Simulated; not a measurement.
All numbers below come from an electronic-structure code, DFT PBE, scalar-relativistic, plane waves, PAW. All cells share a 420 eV cutoff and Γ-centred k meshes spaced about 0.3 Å⁻¹ or finer (0.25 for metals, 2π included). No spin polarisation.

All energies are static (0 K, no zero-point motion).

Compare these two cells of Ag2WS4, each relaxed at this level.

A.

```
CELL_PARAMETERS angstrom
7.17288 0.00000 0.00000
-3.58644 6.21190 0.00000
0.00000 0.00000 4.63578
ATOMIC_POSITIONS crystal
Ag 0.33333 0.66667 0.50000
Ag 0.66667 0.33333 0.50000
W 0.00000 0.00000 0.50000
S 0.31960 0.00000 0.50000
S 0.00000 0.31960 0.50000
S 0.68040 0.68040 0.50000
S 0.00000 0.00000 0.00000
```

B.

```
CELL_PARAMETERS angstrom
5.76533 0.00000 0.00000
0.00000 5.76533 0.00000
0.00000 0.00000 5.47974
ATOMIC_POSITIONS crystal
Ag 0.00000 0.50000 0.50000
Ag 0.50000 0.00000 0.50000
W 0.00000 0.00000 0.00000
S 0.77078 0.77078 0.21892
S 0.22922 0.77078 0.78108
S 0.22922 0.22922 0.21892
S 0.77078 0.22922 0.78108
```

Question: Which would you expect to be lower, and how large is the difference?

Answer: B is lower, by 183 meV/atom. A has space group P-62m (No. 189), 29.5 Å³/atom and a gap of 0.74 eV on its mesh; B has space group P-42m (No. 111), 26.0 Å³/atom and a gap of 0.22 eV. Counting S atoms around Ag and W (those within 1.25 times the shortest such distance or 1.15 times the sum of covalent radii, 1.27 where that leaves under three), A has Ag 3, W 5 and B has Ag 4, W 4. The denser one is the lower, and pressure would at first widen the difference. In A, Ag has 3 S at 2.44 Å; W has 5 S at 2.29–2.32 Å; around S on a site of symmetry m2m lie 1 W at 2.29 Å and 2 Ag at 2.44 Å; 1 more site not described. In B, Ag is surrounded by 4 S at 2.56 Å; W is surrounded by 4 S at 2.22 Å; S has 1 W at 2.22 Å and 2 Ag at 2.56 Å. Both come from trial cells of a structure search, whose lowest cell (I-42m, 26.6 Å³/atom) lies 25 meV/atom below the lower of the two.

These runs have no spin–orbit coupling, which can matter for W. Kohn–Sham gaps at this level usually fall short of measured ones. Small gaps are read on the mesh alone, and bands can cross between its points. With atoms moved at random, B came back. A had no clear such test and can be a saddle point. Some types were kept out of the candidates beforehand, so the set may lack a known form.

Time and hardware: 3 of the runs behind this (PBE cell relaxation; inputs of 7 atoms) took 68 s to 6.3 min of wall time each, on one thread of Intel Xeon Platinum 8259CL (Skylake/Cascade Lake). Launch command: `dft run input.yaml --threads 1 --pin off --max-ram 2560MiB --backend cpu --events-out ev --progress --plain --runs-dir out`. The hosts were shared with other jobs. The program was a development build.
